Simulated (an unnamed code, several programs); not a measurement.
LuSb in the zincblende structure, relaxed with r2SCAN in the unnamed code (plane waves, PAW): the symmetry is F-43m (No. 216, cubic); conventional cell a = 6.804 Å, 39.37 Å³ an atom. Around Lu lie 4 Sb at 2.95 Å; around Sb lie 4 Lu at 2.95 Å. The cell was then scaled with its shape and fractional coordinates held. Spin-unpolarised throughout. Whether this structure exists isn't addressed.

| V (Å³/atom) | E (meV/atom) |
| --- | --- |
| 37.012 | 20.80 |
| 39.375 | 0.00 |
| 40.556 | 4.64 |
| 41.737 | 17.51 |

Question: Pass a cubic E = c₀ + c₁u + c₂u² + c₃u³, with u = V − 39.670 Å³, through these points.

Answer: c₀ = 0.31, c₁ = +2.055, c₂ = 3.311, c₃ = -0.1359 (meV and Å³).

Question: Where is the minimum, and what bulk modulus follows?

Answer: dE/du = 0 at u = -0.305, so V₀ = 39.37 Å³. B = V₀ d²E/dV² = 39.37 × (2c₂ + 6c₃u) = 39.37 × 6.871 = 270 meV/Å³, and 1 meV/Å³ is 0.16022 GPa: 43 GPa. A third-order Birch-Murnaghan fit to all five points gives 39.36 Å³ and 43 GPa.

Question: Predict the energy and the pressure at the withheld volume, 38.194 Å³.

Answer: With u = -1.476: E ≈ 4.93 meV and P = −dE/dV ≈ +1.38 GPa. The run gives 4.90 meV and, from its stress, +1.37 GPa.

Timing: 5 of the runs behind this (r2SCAN single point; inputs of 2 atoms) needed 4.7 to 4.9 s of wall time each (median 4.8 s), on 2 threads of Arm Neoverse V1. Launch command: `dft run input.yaml --threads 2 --pin off --max-ram 2764MiB --backend cpu --events-out ev --progress --plain --runs-dir out`. The hosts were shared, and the unnamed code was a development build.
